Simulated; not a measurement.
Level of theory: DFT PBE, scalar-relativistic, plane waves, PAW. Settings: cutoff 420 eV, Γ-centred meshes spaced at most about 0.3 Å⁻¹, and about 0.25 Å⁻¹ or finer for metals (2π included), Gaussian smearing. No spin polarisation.

Each guess is relaxed in cell and atoms at zero pressure, on a coarse mesh first where it starts far from rest and then on a converged one. The steps can't lower the symmetry of the start, but it can rise. Energies are static (0 K, no zero-point motion).

Two unrelaxed guesses for SnAs2:

A.

```yaml
crystal:
  lattice:
    - [0.00000, 3.45424, 3.45424]
    - [3.45424, 0.00000, 3.45424]
    - [3.45424, 3.45424, 0.00000]
  atoms:
    - { symbol: Sn, position: [0.00000, 0.00000, 0.00000] }
    - { symbol: As, position: [0.50000, 0.50000, 0.50000] }
    - { symbol: As, position: [0.25000, 0.25000, 0.25000] }
```

B.

```yaml
crystal:
  lattice:
    - [3.66161, 0.00000, 0.00000]
    - [-1.83081, 3.17105, 0.00000]
    - [0.00000, 0.00000, 7.83119]
  atoms:
    - { symbol: Sn, position: [0.00000, 0.00000, 0.18829] }
    - { symbol: As, position: [0.33333, 0.66667, 0.27913] }
    - { symbol: As, position: [0.66667, 0.33333, 0.27913] }
```

Problem. Do they relax into the same structure? If not, which is lower?

Solution. No. B ends lower, by 87 meV/atom. A: F-43m at 27.5 Å³/atom → F-43m at 25.5 Å³/atom; B: P6mm at 30.3 Å³/atom → P6/mmm at 23.2 Å³/atom. Counting As atoms around Sn (those within 1.25 times the shortest such distance or 1.15 times the sum of covalent radii; a plus sign parts nearer from farther groups; the shortest distance is added where it is long for a bond), the end of A has Sn 4+6 and the end of B has Sn 12 from 3.3 Å. End of A. Conventional cell: a = 6.739 Å. Around Sn lie 4 As at 2.92 Å and 6 As at 3.37 Å; As on its first site has 4 As at 2.92 Å and 6 Sn at 3.37 Å; around As on its second site lie 4 As at 2.92 Å and 4 Sn at 2.92 Å. End of B. Conventional cell: a = 4.669 Å, c = 3.688 Å. Around Sn lie 12 As at 3.27 Å and 2 Sn at 3.69 Å; around As lie 3 As at 2.70 Å and 6 Sn at 3.27 Å.

Ends held by symmetry can be saddle points. Neither end is the lowest form computed: that has space group R3m (No. 160) and lies 149 meV/atom below the better end. Even the lowest of the cells shown lies +0.27 eV/atom against the elements. Some structure types and database cells were kept out of the candidates from the start, so a known form may be missing.
